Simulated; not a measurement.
System: FeF2, 6 atoms in the cell.

```yaml
crystal:
  lattice:
    - [4.70000, 0.00000, 0.00000]
    - [0.00000, 4.70000, 0.00000]
    - [0.00000, 0.00000, 3.31000]
  atoms:
    - { symbol: Fe, position: [0.00000, 0.00000, 0.00000] }
    - { symbol: Fe, position: [0.50000, 0.50000, 0.50000] }
    - { symbol: F, position: [0.30000, 0.30000, 0.00000] }
    - { symbol: F, position: [0.70000, 0.70000, 0.00000] }
    - { symbol: F, position: [0.80000, 0.20000, 0.50000] }
    - { symbol: F, position: [0.20000, 0.80000, 0.50000] }
```
Lattice in Å, positions in fractions of it.

Computed with PBE+U, plane waves, PAW datasets (generated soft set 1) (development build).

Cutoff 420 eV; k-mesh 4×4×6 Γ-centred; fixed occupations; starting moments Fe1 4, Fe2 -4 μB; U(eff) = 4 eV on Fe d (Dudarev, default projectors).

Task: How large is the gap on this mesh, is it direct, and where do the band edges lie (fractions of the reciprocal vectors of this cell)?

Result: 3.24 eV, indirect from (-0.500, -0.500, 0.333) to (0.000, 0.000, 0.000); the smallest direct gap is 3.37 eV.

Task: List the levels near the gap for spin up at (0.000, 0.000, 0.000), (0.000, 0.000, 0.167), (0.000, 0.250, 0.000), (0.000, 0.250, 0.167), (0.000, -0.500, -0.500), (-0.500, -0.500, 0.333), in eV from the top of the valence band (v1 is the highest filled band, c1 the lowest empty one).

Result: 
| k | v4 | v3 | v2 | v1 | c1 | c2 | c3 |
| --- | --- | --- | --- | --- | --- | --- | --- |
| (0.000, 0.000, 0.000) | -2.45 | -1.82 | -1.08 | -0.14 | 3.24 | 4.15 | 4.42 |
| (0.000, 0.000, 0.167) | -2.17 | -1.89 | -1.32 | -0.09 | 3.98 | 4.14 | 4.38 |
| (0.000, 0.250, 0.000) | -2.31 | -1.52 | -1.04 | -0.17 | 3.91 | 4.13 | 4.40 |
| (0.000, 0.250, 0.167) | -2.10 | -1.56 | -1.32 | -0.11 | 4.11 | 4.35 | 4.46 |
| (0.000, -0.500, -0.500) | -2.26 | -1.99 | -1.10 | -0.06 | 4.05 | 4.22 | 4.79 |
| (-0.500, -0.500, 0.333) | -2.18 | -1.60 | -1.54 | 0.00 | 4.06 | 4.25 | 4.53 |

Task: List the levels near the gap for spin down at (0.000, 0.000, 0.000), (0.000, 0.000, 0.167), (0.000, 0.250, 0.000), (0.000, 0.250, 0.167), (0.000, -0.500, -0.500), (-0.500, -0.500, 0.333), in eV from the top of the valence band (v1 is the highest filled band, c1 the lowest empty one).

Result: 
| k | v4 | v3 | v2 | v1 | c1 | c2 | c3 |
| --- | --- | --- | --- | --- | --- | --- | --- |
| (0.000, 0.000, 0.000) | -2.45 | -1.82 | -1.08 | -0.14 | 3.24 | 4.15 | 4.42 |
| (0.000, 0.000, 0.167) | -2.17 | -1.89 | -1.32 | -0.09 | 3.98 | 4.14 | 4.38 |
| (0.000, 0.250, 0.000) | -2.31 | -1.52 | -1.04 | -0.17 | 3.91 | 4.13 | 4.40 |
| (0.000, 0.250, 0.167) | -2.10 | -1.56 | -1.32 | -0.11 | 4.11 | 4.35 | 4.46 |
| (0.000, -0.500, -0.500) | -2.26 | -1.99 | -1.10 | -0.06 | 4.05 | 4.22 | 4.79 |
| (-0.500, -0.500, 0.333) | -2.18 | -1.60 | -1.54 | 0.00 | 4.06 | 4.25 | 4.53 |

A gap read on the mesh is an upper bound of this method's gap, since the mesh can miss a band edge. With open shells the self-consistent state may not be the lowest one. Semilocal functionals give gaps that mostly lie well below measured ones.
